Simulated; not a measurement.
# GdSe in the CsCl-type structure

Method: PBE, scalar-relativistic; collinear spin; PAW, 420 eV, 7×7×4 k-mesh, Gaussian smearing of 0.05 eV. The datasets are the program's generated set soft_2.

```yaml
crystal:
  lattice:
    - [3.59432, 0.00000, 0.00000]
    - [0.00000, 3.59432, 0.00000]
    - [0.00000, 0.00000, 7.18864]
  atoms:
    - { symbol: Gd, position: [0.00000, 0.00000, 0.00000] }
    - { symbol: Se, position: [0.50000, 0.50000, 0.25000] }
    - { symbol: Gd, position: [0.00000, 0.00000, 0.50000] }
    - { symbol: Se, position: [0.50000, 0.50000, 0.75000] }
```

This is a trial structure; measured cells of the compound in the Crystallography Open Database are in space group Fm-3m (rock salt).

Starting moments: Gd 7.9 μB on each such atom, all parallel.

The run ends ferromagnetic, with site spin moments Gd 7.29 μB.

The cell above (space group Pm-3m at a tolerance of 0.05 Å) comes from a relaxation within its symmetry on a finer mesh. All atoms were then moved at random (spread 0.10 Å) and the cell was relaxed without symmetry.

Is the structure a local minimum under this test?

It returns: the energy ends within 0.1 meV/atom of the undisturbed cell and space group Pm-3m is found again (tolerance 0.05 Å). The test covers only distortions that fit this cell.

```tsv
step (a selection, trial steps included)	E − E(end) (meV/atom)
1	35.1
2	16.6
3	0.0
4	0.0
```

Without a U the 4f levels of Gd lie too near the Fermi level, so their share of the states there, and what hangs on it, is overstated. For elements this heavy, spin–orbit coupling would shift levels and gaps; it isn't included here. Site moments are of spin, integrated over atomic spheres. Only parallel moments were tried, so the real magnetic order may be another. The k-mesh is coarse, so small energy differences aren't converged.

Wall times with 4 atoms in the input, where recorded: PBE single point, 15 s; PBE cell relaxation, 5.1 min. They ran on 2 threads of Arm Neoverse V2. Launch command: `dft run input.yaml --threads 2 --pin off --max-ram 2662MiB --backend cpu --events-out ev --progress --plain --runs-dir out`. The times give a sense of scale, and aren't a controlled comparison. The hosts were shared, so the times are rough. The program was a development build.
